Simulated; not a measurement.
# Calculated with an electronic-structure code: MnV, settings compared

Input:

```yaml
crystal:
  lattice:
    - [3.576837, 0.0, 0.0]
    - [-1.788419, 3.097636, 0.0]
    - [0.0, 0.0, 5.002388]
  atoms:
    - { symbol: V, position: [0.3333, 0.6667, 0.25] }
    - { symbol: V, position: [0.6666, 0.3333, 0.75] }
    - { symbol: Mn, position: [0.0, 0.0, 0.0] }
    - { symbol: Mn, position: [0.0, 0.0, 0.5] }
  symmetry: { tolerance: 0.0003 }
kpoints:
  mp_grid: { grid: [6, 6, 4], shift: [0, 0, 0] }
magnetization:
  spin_polarized: false
scf:
  occupations: { method: cold, width: 0.0373 }
hamiltonian:
  pseudopotentials: { kind: paw }
  xc: pbe
basis:
  ecutwfc: 420
output:
  forces: true
  stress: true
  eigenvalues: true
  write_density: true
  write_potential: true
  elf: true
  volumetric_format: npy
```

The command:

```bash
dft run input.yaml --threads 1 --pin off --max-ram 2560MiB --backend cpu --events-out ev --progress --plain --runs-dir out
```

Origin of the cell: a known structure type with other elements, at an estimated volume, so it need not be a known compound.

Output of this run (shortened):

```
Warning: the atoms were moved onto the symmetric positions of the space group found under crystal.symmetry.tolerance 3.0e-4 (fractional; no operation is sought that the atoms, as they stand i […]
Pseudopotentials: kind: paw
Pseudopotential: V, paw, valence charge 13, recommended cutoff 420 eV (normal), V.paw
Pseudopotential: Mn, paw, valence charge 15, recommended cutoff 420 eV (normal), Mn.paw
Functional definition: PBE
  exchange = pbe_x(kappa = kappa, mu = beta*pi^2/3)
  correlation = pbe_c(beta = beta)
Crystal: 4 atoms, lattice volume = 55.425 Å³
Basis set: ecut = 420 eV, 1055 PW (Γ), exchange–correlation on 48×48×72 points (8 copies of the dense FFT grid, shifted against one another)
Bands: 34, of which v1, the nominal top of the filled ones, is band 28 counted from 1 (27 counted from 0)
Symmetry: 24 space group operations
Space group: P63/mmc (ITA 194), of the structure as read, at distance tolerance 1.1e-3 Å
[… 5 lines left out …]
Initial density: superposition of atomic densities (neutral atoms: chi_scale 0, normalization atom), corrected by the library's trained network
Functional: x = pbe(κ = 0.804, μ = 0.219515), c = pbe(β = 0.066725)
SCF iter   1: F=—  HF=-13620.521587 eV  Δρ=5.90e-3  dr2=1.39e-2
SCF iter   2: F=—  HF=-13620.519520 eV  S|Δr|=    0.00e0  Δρ=3.46e-3  dr2=5.09e-3
SCF iter   3: F=—  HF=-13620.518585 eV  S|Δr|=    0.00e0  Δρ=9.08e-4  dr2=4.60e-4
SCF iter   4: F=—  HF=-13620.518470 eV  S|Δr|=    0.00e0  Δρ=2.53e-4  dr2=3.05e-5
SCF iter   5: F=—  HF=-13620.518462 eV  S|Δr|=    0.00e0  Δρ=7.72e-5  dr2=1.89e-6
SCF iter   6: F=—  HF=-13620.518462 eV  S|Δr|=    0.00e0  Δρ=2.50e-5  dr2=2.59e-7
SCF iter   7: F=-13620.518462 eV  HF=-13620.518462 eV  S|Δr|=    0.00e0  Δρ=7.09e-6  dr2=2.74e-8
SCF 1 converged in 7 iterations: F = -13620.518462 eV  dr2 = 2.74e-8
SCF converged after 7 iterations
Stability not checked: this state was not tested for a lower state beside it, because cold or Methfessel-Paxton smearing, or corrected tetrahedra, fill the levels in a way that the test cannot read (fill_not_monotonic; […]
Free energy (F): -13620.518462 eV
Harris-Foulkes:  -13620.518462 eV  (|F-HF|=1.65e-8)
Internal energy: -13620.517933 eV  (E = F + TS)
E sigma→0 (E₀):  -13620.518286 eV
Entropy (-TS):   -0.000529 eV (-0.132 meV/atom)
Fermi energy:    15.581178 eV
--- Per-component energies (eV) ---
  E_band       = -770.511514
  E_kinetic    = 1288.821563
  E_local      = -5913.471400  (includes V_loc(G=0)·N_el)
  E_nonlocal   = 388.020270
  E_hartree    = 2539.495274
  E_xc         = -489.651900
  E_vxc        = -623.707250  (∫ρ·V_xc dr)
  E_paw        = -4822.459931  (= ΣΔE_a)
  E_vpaw       = -989.160170  (= ΣTr[D̂ρ^β])
  E_aug_tail   = 0.000515  (compensation charges beyond the density's cutoff)
  E_ewald      = -6611.272324
  E_smearing   = -0.000529  (= −TS)
  Σ components = -13620.518462   (vs F -13620.518462, Δ=0.00e0)
--- Forces (eV/Å), atoms counted from 1 ---
  atom   1  V      0.000000    -0.000000     0.000000
  atom   2  V     -0.000000     0.000000    -0.000000
  atom   3  Mn     0.000000     0.000000    -0.000000
  atom   4  Mn     0.000000    -0.000000     0.000000
  max |Σ_I F_I| component: 1.85e-17 eV/Å
--- Stress (GPa, compression-positive) ---
       -3.675171       0.000000       0.000000
        0.000000      -3.675171      -0.000000
        0.000000      -0.000000      -9.027395
  P = ⅓ Tr σ = -5.4592 GPa (-54.592 kbar)
```

The same input was run again with these changes:

1. `scf.eigensolver.kind` default → davidson; `basis.precision` default → f64
2. `magnetization` { spin_polarized: false } → { spin_polarized: true } (starts: ferro); typed moments: V1 3, V2 2, Mn3 1, Mn4 1
3. `kpoints.mp_grid.grid` [6, 6, 4] → [3, 3, 2]
4. `magnetization` { spin_polarized: false } → default; `crystal.atoms[0].spin` default → 2.0; `scf.max_iter` default → 60; typed moments: V1 2

```csv
run,end,SCF iterations,P (GPa),max force component (eV/Å),moment (μB),ΔE(σ→0) (meV/atom)
base,converged,7,-5.46,0.000,–,0
1,converged,10,-5.46,0.000,–,0.00
2,converged,58,-0.21,0.000,1.14,-10.33
3,converged,6,-6.57,0.000,–,-63.98
4,input refused,0,–,–,–,–
```

Energies are compared only where functional, datasets, charge and starting cell are the same.

Not properties of the system: run 3 (too coarse or loose: `kpoints.mp_grid.grid` = [3, 3, 2]).

Caveats of the base run: no spin polarisation, so a magnetic state may lie lower; the k mesh is coarse if the cell is a metal.

Run 2: a starting moment was lost; one start, so the magnetic state may not be the lowest.

The base run ran for 2.4 s on 1 thread of Intel(R) Xeon(R) 6975P-C (Granite Rapids), on a shared host, peak memory 0.42 GiB, from the program's own first density.
